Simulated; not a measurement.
Calculated with an electronic-structure code: CrCuO4, relaxation

Input:

```yaml
crystal:
  lattice:
    - [2.69171098, 4.13522379, 0.0]
    - [2.69171098, -4.13522379, 0.0]
    - [0.0, 0.0, -6.56667661]
  atoms:
    - { symbol: Cu, position: [0.0, 0.0, 0.0] }
    - { symbol: Cu, position: [0.0, 0.0, 0.5] }
    - { symbol: Cr, position: [0.355, 0.645, 0.75] }
    - { symbol: Cr, position: [0.645, 0.355, 0.25] }
    - { symbol: O, position: [0.24, 0.76, 0.97] }
    - { symbol: O, position: [0.76, 0.24, 0.47] }
    - { symbol: O, position: [0.76, 0.24, 0.03] }
    - { symbol: O, position: [0.24, 0.76, 0.53] }
    - { symbol: O, position: [0.24, 0.28, 0.75] }
    - { symbol: O, position: [0.76, 0.72, 0.25] }
    - { symbol: O, position: [0.28, 0.24, 0.25] }
    - { symbol: O, position: [0.72, 0.76, 0.75] }
  symmetry: { detect: false, time_reversal: true }
kpoints:
  mp_grid: { grid: [4, 4, 3], shift: [0, 0, 0] }
magnetization:
  spin_polarized: true
scf:
  occupations: { method: fermi_dirac }
  lower_state_search: "off"
hamiltonian:
  pseudopotentials: { kind: paw }
  xc: pbe
  hubbard:
    projectors: all-electron-ortho-atomic
    sites:
      - { species: Cr, l: d, u_eff: 2.13 }
      - { species: Cu, l: d, u_eff: 4.76 }
basis:
  ecutwfc: 420
  fft_grid_basis: typed
relax:
  max_steps: 40
  cell: { p_target: 20.0 }
output:
  forces: true
  stress: true
  eigenvalues: true
  bader: true
  populations: true
  elf: true
  write_potential: true
  volumetric_format: npy
  dos:
    e_range: [-12, 8]
    de: 0.05
    projected: { site_lists: { Cr: [Cr], Cu: [Cu], O: [O] } }
checkpoint:
  read: saved_state
```

Launch command:

```bash
dft run input.yaml --threads 2 --pin off --max-ram 4096MiB --backend cpu --events-out ev --progress --plain --runs-dir out
```

Origin of the cell: a known structure type with other elements, at an estimated volume, so it need not be a known compound.

The smearing width isn't typed, so it takes its default of 0.1 eV.

The saved state is a converged single point of the same cell, with its larger moments on Cu1 up, Cu2 down.

The program first moved the atoms by about 0.01 Å at random, to leave a saddle point that the symmetry would hold.

Steps («new basis» is an SCF on plane waves selected anew at the same cell):

| step | ΔH (meV/atom) | max force component (eV/Å) | P (GPa) | volume (Å³) | SCF iterations | step was |
| --- | --- | --- | --- | --- | --- | --- |
| 1 | 0.0 | 3.045 | -4.34 | 146.19 | 14 | accepted |
| 2 | -157.7 | 1.756 | 9.97 | 131.08 | 16 | accepted |
| 3 | -202.6 | 0.728 | 24.16 | 120.25 | 15 | accepted |
| 4 | -208.3 | 0.475 | 21.01 | 120.58 | 13 | accepted |
| 5 | -211.3 | 0.736 | 17.56 | 121.58 | 16 | accepted |
| 6 | -213.4 | 0.547 | 17.95 | 121.88 | 10 | accepted |
| 7 | -215.2 | 0.345 | 20.24 | 121.77 | 14 | accepted |
| 8 | -216.3 | 0.164 | 20.73 | 121.60 | 12 | accepted |
| 9 | -216.4 | 0.084 | 19.28 | 122.17 | 11 | accepted |
| 10 | -216.5 | 0.099 | 19.41 | 122.27 | 11 | accepted |
| 11 | -216.8 | 0.052 | 19.77 | 121.84 | 11 | accepted |
| 12 | -216.8 | 0.173 | 20.20 | 121.53 | 11 | rejected |
| 13 | -217.0 | 0.015 | 20.15 | 121.56 | 20 | accepted |
| 14 | -216.7 | 0.148 | 19.74 | 121.68 | 13 | rejected |
| 15 | -217.0 | 0.011 | 19.98 | 121.69 | 20 | accepted |
| 16 | -217.0 | 0.002 | 19.99 | 121.66 | 7 | accepted |
| 17 | -213.5 | 0.005 | 19.43 | 121.66 | 13 | new basis |
| 18 | -213.9 | 0.020 | 20.01 | 121.11 | 9 | accepted |
| 19 | -213.9 | 0.007 | 20.00 | 121.12 | 10 | accepted |
| 20 | -213.6 | 0.007 | 19.97 | 121.12 | 9 | new basis |
| 21 | -213.6 | 0.002 | 19.99 | 121.08 | 11 | accepted |
| 22 | -213.6 | 0.002 | 19.99 | 121.08 | 8 | new basis |

The starting structure.

Space group Cmcm (No. 63); the run's cell has a = 4.934 Å, b = 4.934 Å, c = 6.567 Å, α = 90.00°, β = 90.00°, γ = 113.88°. Shortest distances: Cr–O 1.65 Å, Cu–O 1.99 Å, O–O 2.58 Å, Cu–Cu 3.28 Å, Cr–Cu 3.36 Å.

The relaxed structure.

Space group P2_1/m (No. 11); the run's cell has a = 4.669 Å, b = 4.656 Å, c = 5.850 Å, α = 90.00°, β = 90.00°, γ = 107.81°. Shortest distances: Cr–O 1.62 Å, Cu–O 1.91 Å, O–O 2.62 Å, Cu–Cu 2.92 Å, Cr–Cu 3.15 Å, Cr–Cr 3.52 Å.

```xyz
12
Lattice="2.7527 3.7713 0.0000 2.7411 -3.7637 0.0000 0.0000 0.0000 -5.8500" Properties=species:S:1:pos:R:3 pbc="T T T"
Cu   -0.0006    0.0023    0.0012
Cu   -0.0006    0.0023   -2.9238
Cr    2.6862   -0.9734   -4.3863
Cr    2.8064    0.9856   -1.4613
O     2.7936   -1.8449   -5.7533
O     2.6990    1.8571   -2.8283
O     2.6991    1.8571   -0.0943
O     2.7936   -1.8449   -3.0193
O     1.2296   -0.0884   -4.3863
O     4.2631    0.1006   -1.4613
O     1.5762   -0.0768   -1.4613
O     3.9164    0.0890   -4.3862
```

| Quantity | Value |
| --- | --- |
| Enthalpy lowered by | 213.6 meV/atom |
| Volume change | -17.17 % |
| Final pressure | 19.99 GPa |
| Relaxation steps listed | 22 |
| Site moments at the end (small spheres, which read low) | Cu1 +0.6, Cu2 -0.6 μB |
| Total moment | 0.00 μB |

Caveats: the magnetic state was chosen at the start cell and may not be the lowest after relaxing; the program displaced the start to leave a saddle point.

Time: 19 min on 2 threads of Arm Neoverse V2 (shared host), peak memory 0.8 GiB, from a saved density.
